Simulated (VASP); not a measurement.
# Si2Ge in VASP: further runs

Runs on Si2Ge. Level: PBE. Tasks: single point.

Everything below comes from runs of VASP 6.6.1. Logs are shortened: lines on timing, memory, paths and dates and some standing lists are left out, and cuts for length are marked.

## 1. The cell of the first run

The cell holds a sheet with vacuum, 3 atoms: a = 4.002 Å, b = 4.002 Å, c = 25.304 Å, α = 90.00°, β = 90.00°, γ = 120.00°.

The cell was built by a generator and needn't be a form met in nature.

## 2. Single point, PBE (species swapped into a sheet of the MB2-top type)

Input file INCAR:

```
ALGO     = Fast           # electronic algorithm
DIPOL    = 0.5 0.5 0.291
EDIFF    = 1E-7           # SCF threshold, eV
ENCUT    = 520            # plane-wave cutoff, eV
GGA      = PE             # functional
IDIPOL   = 3            
ISIF     = 2              # what is computed and relaxed
ISMEAR   = 0              # smearing method
LASPH    = True           # aspherical terms in the spheres
LCHARG   = False          # write CHGCAR
LDIPOL   = True         
LREAL    = False          # projectors in reciprocal space
LWAVE    = False          # write WAVECAR
NBANDS   = 18             # bands
NELM     = 60             # most SCF steps
PREC     = Accurate       # precision mode
SIGMA    = 0.1            # smearing width, eV
```

Input file KPOINTS:

```
k-points
0
Gamma
  12 12 1
```

Input file POSCAR:

```
Si2Ge
1.0
    4.0017159692      0.0000000000      0.0000000000
   -2.0008579846      3.4655876881      0.0000000000
    0.0000000000      0.0000000000     25.3040380000
Si Ge
2 1
Direct
    0.3333333333      0.6666666667      0.2694334037
    0.6666666667      0.3333333333      0.2694334037
    0.0000000000      0.0000000000      0.3354596737
```

Potentials or basis: VASP PAW PBE potentials, release 64 (Si, Ge_d).

Launch:

```bash
$ cat potpaw_PBE.64/Si/POTCAR potpaw_PBE.64/Ge_d/POTCAR > POTCAR
$ mpirun -np 1 vasp_std > vasp.out
```

OUTCAR:

```text
EDIFF = 1E-7
   ENCUT = 520
   GGA = PE
   ISIF = 2
   ISMEAR = 0
   LASPH = True
   LREAL = False
   NELM = 60
   PREC = Accurate

 ion  position               nearest neighbor table
   1  0.333  0.667  0.269-   2 2.31   2 2.31   2 2.31   3 2.85   3 2.85   3 2.85
   2  0.667  0.333  0.269-   1 2.31   1 2.31   1 2.31   3 2.85   3 2.85   3 2.85
   3  0.000  0.000  0.335-   1 2.85   2 2.85   2 2.85   1 2.85   2 2.85   1 2.85

  LATTYP: Found a hexagonal cell.
 ALAT       =     4.0017159692
 C/A-ratio  =     6.3232968543

  Lattice vectors:

 A1 = (   4.0017159692,   0.0000000000,   0.0000000000)
 A2 = (  -2.0008579846,   3.4655876881,   0.0000000000)
 A3 = (   0.0000000000,   0.0000000000,  25.3040380000)

Analysis of symmetry for initial positions (statically):
=====================================================================
 Subroutine PRICEL returns:
 Original cell was already a primitive cell.

 Routine SETGRP: Setting up the symmetry group for a
 hexagonal supercell.

 Subroutine GETGRP returns: Found 12 space group operations
 (whereof 12 operations were pure point group operations)
 out of a pool of 24 trial point group operations.

The static configuration has the point symmetry C_6v.

Analysis of symmetry for dynamics (positions and initial velocities):
=====================================================================
 Subroutine PRICEL returns:
 Original cell was already a primitive cell.

 Routine SETGRP: Setting up the symmetry group for a
 hexagonal supercell.

 Subroutine GETGRP returns: Found 12 space group operations
 (whereof 12 operations were pure point group operations)
 out of a pool of 24 trial point group operations.

The dynamic configuration has the point symmetry C_6v.

 Subroutine INISYM returns: Found 12 space group operations
 (whereof 12 operations are pure point group operations),
 and found     1 'primitive' translations

----------------------------------------------------------------------------------------

                                     Primitive cell

  volume of cell :     350.9239

  direct lattice vectors                    reciprocal lattice vectors
     4.001715969  0.000000000  0.000000000     0.249892798  0.144275674  0.000000000
    -2.000857985  3.465587688  0.000000000     0.000000000  0.288551348  0.000000000
     0.000000000  0.000000000 25.304038000     0.000000000  0.000000000  0.039519384

  length of vectors
     4.001715969  4.001715969 25.304038000     0.288551348  0.288551348  0.039519384

  position of ions in fractional coordinates (direct lattice)
     0.333333333  0.666666667  0.269433404
     0.666666667  0.333333333  0.269433404
     0.000000000  0.000000000  0.335459674

  ion indices of the primitive-cell ions
   primitive index   ion index
                 1           1
                 2           2
                 3           3

----------------------------------------------------------------------------------------

 KPOINTS: k-points

Automatic generation of k-mesh.
 Grid dimensions read from file:
 generate k-points for:   12   12    1

 Generating k-lattice:

  Cartesian coordinates                     Fractional coordinates (reciprocal lattice)
     0.020824400  0.012022973  0.000000000     0.083333333  0.000000000  0.000000000
     0.000000000  0.024045946  0.000000000     0.000000000  0.083333333  0.000000000
     0.000000000  0.000000000  0.039519384     0.000000000  0.000000000  1.000000000

  Length of vectors
     0.024045946  0.024045946  0.039519384

  Shift w.r.t. Gamma in fractional coordinates (k-lattice)
     0.000000000  0.000000000  0.000000000

 Subroutine IBZKPT returns following result:
 ===========================================

 Found     19 irreducible k-points:

 Following reciprocal coordinates:
            Coordinates               Weight
  0.000000  0.000000  0.000000      1.000000
  0.083333  0.000000  0.000000      6.000000
  0.166667  0.000000  0.000000      6.000000
  0.250000  0.000000  0.000000      6.000000
  0.333333  0.000000  0.000000      6.000000
  0.416667  0.000000  0.000000      6.000000
[... 11 lines left out ...]
  0.333333  0.250000  0.000000     12.000000
  0.333333  0.333333  0.000000      2.000000
   k-points           NKPTS =     19   k-points in BZ     NKDIM =     19   number of bands    NBANDS=     18
   number of dos      NEDOS =    301   number of ions     NIONS =      3
   total plane-waves  NPLWV = 172800
   dimension x,y,z NGX =    30 NGY =   30 NGZ =  192
   dimension x,y,z NGXF=    60 NGYF=   60 NGZF=  384
   ions per type =               2   1
   NGX,Y,Z   is equivalent  to a cutoff of  12.46, 12.46, 12.61 a.u.
   NGXF,Y,Z  is equivalent  to a cutoff of  24.93, 24.93, 25.23 a.u.
 SYSTEM =  unknown system
   PREC   = accura    normal or accurate (medium, high low for compatibility)
   ISTART =      0    job   : 0-new  1-cont  2-samecut
   ICHARG =      2    charge: 1-file 2-atom 10-const
   ISPIN  =      1    spin polarized calculation?
   LNONCOLLINEAR =      F non collinear calculations
   LSORBIT =      F    spin-orbit coupling
   LASPH  =      T    aspherical Exc in radial PAW
   ENCUT  =  520.0 eV  38.22 Ry    6.18 a.u.   7.44  7.44 47.05*2*pi/ulx,y,z
   NELM   =     60;   NELMIN=  2; NELMDL= -5     # of ELM steps
   EDIFF  = 0.1E-06   stopping-criterion for ELM
   LREAL  =      F    real-space projection
   EDIFFG = 0.1E-05   stopping-criterion for IOM
   NSW    =      0    number of steps for IOM
   IBRION =     -1    ionic relax: 0-MD 1-quasi-New 2-CG
   NFREE  =      0    steps in history (QN), initial steepest desc. (CG)
   ISIF   =      2    stress and relaxation
   ISYM   =      2    0-nonsym 1-usesym 2-fastsym
   POTIM  = 0.5000    time-step for ionic-motion
   TEBEG  =    0.0;   TEEND  =   0.0 temperature during run
   PSTRESS=    0.0 pullay stress
   NELECT =      22.0000    total number of electrons
   NUPDOWN=      -1.0000    fix difference up-down
   EMIN   =  10.00;   EMAX   =-10.00  energy-range for DOS
   EFERMI =   0.00;   METHOD = LEGACY
   ISMEAR =     0;   SIGMA  =   0.10  broadening in eV -4-tet -1-fermi 0-gaus
   EFERMI_NEDOS =   21; number of points for ismear=-14 and -15
   IALGO  =     68    algorithm
   IMIX   =      4    mixing-type and parameters
     AMIX     =   0.40;   BMIX     =  1.00
     AMIX_MAG =   1.60;   BMIX_MAG =  1.00
  volume/ion in A,a.u.               =     116.97       789.38
  Fermi-wavevector in a.u.,A,eV,Ry     =   0.650346  1.228976  5.754590  0.422950
  Thomas-Fermi vector in A             =   1.719595
   LORBIT       =      0    0 simple, 1 ext, 2 COOP (PROOUT), +10 PAW based schemes
   GGA     = PE    functional components
   LHFCALC =     F    Hartree Fock is set to
   AEXX    =    0.0000 exact exchange contribution
   IVDW    =     0    specifies the selected vdW correction
   LEPSILON=     F    determine dielectric tensor
   LRPA    =     F    only Hartree local field effects (RPA)
 non-spin polarized calculation
 RMM-DIIS sequential band-by-band and
 Gauss-broadening in eV      SIGMA  =   0.10
  energy-cutoff  :      520.00
  volume of cell :      350.92
 maximum number of plane-waves:      9523
 NGX is ok and might be reduce to    30
   NGX = 15   NGY = 15   NGZ = 95

 dipolmoment           0.000000      0.000000     -0.000071 electrons x Angstroem

 number of electron      22.0000010 magnetization

 dipolmoment           0.000000      0.000000      0.008787 electrons x Angstroem

 Free energy of the ion-electron system (eV)
  ---------------------------------------------------
  ext. energy  EPLUGINS =         0.00000000
  ---------------------------------------------------
  free energy    TOTEN  =       -13.20344976 eV

  energy without entropy =      -13.19730517  energy(sigma->0) =      -13.20037747

 E-fermi :  -2.5619     XC(G=0):  -2.2612

 val. band max:       -2.8022980260   @ k =   0.0000   0.0000   0.0000
 cond. band min:      -2.5448707171   @ k =   0.1667   0.1667   0.0000
 fundamental gap:      0.2574273088
 Fermi energy:        -2.5619497368

 k-point     1 :       0.0000    0.0000    0.0000
  band No.  band energies     occupation
      1     -27.2758      2.00000
      2     -27.2758      2.00000
      3     -27.2387      2.00000
      4     -27.2387      2.00000
      5     -27.2215      2.00000
      6     -15.0940      2.00000
[... 10 lines left out ...]
     17       2.0447      0.00000
     18       2.3935      0.00000

 k-point     2 :       0.0833    0.0000    0.0000
  band No.  band energies     occupation
      1     -27.2758      2.00000
      2     -27.2754      2.00000
      3     -27.2389      2.00000
      4     -27.2387      2.00000
      5     -27.2213      2.00000
      6     -15.0121      2.00000
[... 10 lines left out ...]
     17       1.7619      0.00000
     18       2.1098      0.00000

 k-point     3 :       0.1667    0.0000    0.0000
  band No.  band energies     occupation
      1     -27.2759      2.00000
      2     -27.2744      2.00000
      3     -27.2396      2.00000
      4     -27.2389      2.00000
      5     -27.2208      2.00000
      6     -14.7668      2.00000
[... 10 lines left out ...]
     17       1.8404      0.00000
     18       1.8528      0.00000

 k-point     4 :       0.2500    0.0000    0.0000
  band No.  band energies     occupation
      1     -27.2761      2.00000
      2     -27.2730      2.00000
      3     -27.2404      2.00000
      4     -27.2391      2.00000
      5     -27.2200      2.00000
      6     -14.3600      2.00000
[... 270 lines left out ...]
      4     -27.2401      2.00000
      5     -27.2186      2.00000
      6     -12.9198      2.00000
[... 10 lines left out ...]
     17       3.1827      0.00000
     18       3.8408      0.00000

 k-point    18 :       0.3333    0.2500    0.0000
  band No.  band energies     occupation
      1     -27.2742      2.00000
      2     -27.2719      2.00000
      3     -27.2415      2.00000
      4     -27.2405      2.00000
      5     -27.2183      2.00000
      6     -12.1444      2.00000
[... 10 lines left out ...]
     17       3.0286      0.00000
     18       4.1262      0.00000

 k-point    19 :       0.3333    0.3333    0.0000
  band No.  band energies     occupation
      1     -27.2730      2.00000
      2     -27.2730      2.00000
      3     -27.2410      2.00000
      4     -27.2410      2.00000
      5     -27.2183      2.00000
      6     -11.3589      2.00000
[... 10 lines left out ...]
     17       1.6677      0.00000
     18       4.9121      0.00000

------------------------ aborting loop because EDIFF is reached ----------------------------------------

 vacuum level on the upper side and lower side of the slab       (xc-potential included)         0.001        -0.131

  FORCE on cell =-STRESS in cart. coord.  units (eV):
  Direction    XX          YY          ZZ          XY          YZ          ZX
  --------------------------------------------------------------------------------------
  -------------------------------------------------------------------------------------
  Total       -0.0417786     -0.0417786     -0.0031750      0.0000000      0.0000000      0.0000000
  in kB       -0.1907445     -0.1907445     -0.0144958      0.0000000      0.0000000      0.0000000
  external PRESSURE =      -0.1319949 kB  Pullay stress =       0.0000000 kB

 VOLUME and BASIS-vectors are now :
 -----------------------------------------------------------------------------
  energy-cutoff  :      520.00
  volume of cell :      350.92
      direct lattice vectors                 reciprocal lattice vectors
     4.001715969  0.000000000  0.000000000     0.249892798  0.144275674  0.000000000
    -2.000857985  3.465587688  0.000000000     0.000000000  0.288551348  0.000000000
     0.000000000  0.000000000 25.304038000     0.000000000  0.000000000  0.039519384

 POSITION                                       TOTAL-FORCE (eV/Angst)
 -----------------------------------------------------------------------------------
     -0.00000      2.31039      6.81775        -0.000000      0.000000     -0.002010
      2.00086      1.15520      6.81775         0.000000     -0.000000     -0.002010
      0.00000      0.00000      8.48848         0.000000      0.000000      0.004020
 -----------------------------------------------------------------------------------
    total drift:                                0.000000      0.000000     -0.002052

  FREE ENERGIE OF THE ION-ELECTRON SYSTEM (eV)
  ---------------------------------------------------
  free  energy   TOTEN  =       -13.2034497588 eV

  energy  without entropy=      -13.1973051745  energy(sigma->0) =      -13.20037747

 vacuum level on the upper side and lower side of the slab         1.820         1.700
```

Wall time 4 min (1 thread of Intel Xeon Platinum 8259CL at 2.50GHz (Skylake/Cascade Lake), shared host); peak memory 0.48 GiB.

What came out:

- Free energy: -13.2034 eV
- Largest force: 0.004 eV/Å
- Band gap on the k mesh: none (metal or under the smearing width)

Forces on the atoms (eV/Å):
```
Si   0.000  0.000 -0.002
Si   0.000  0.000 -0.002
Ge   0.000  0.000  0.004
```

(Part 1 of 3 ends here.)
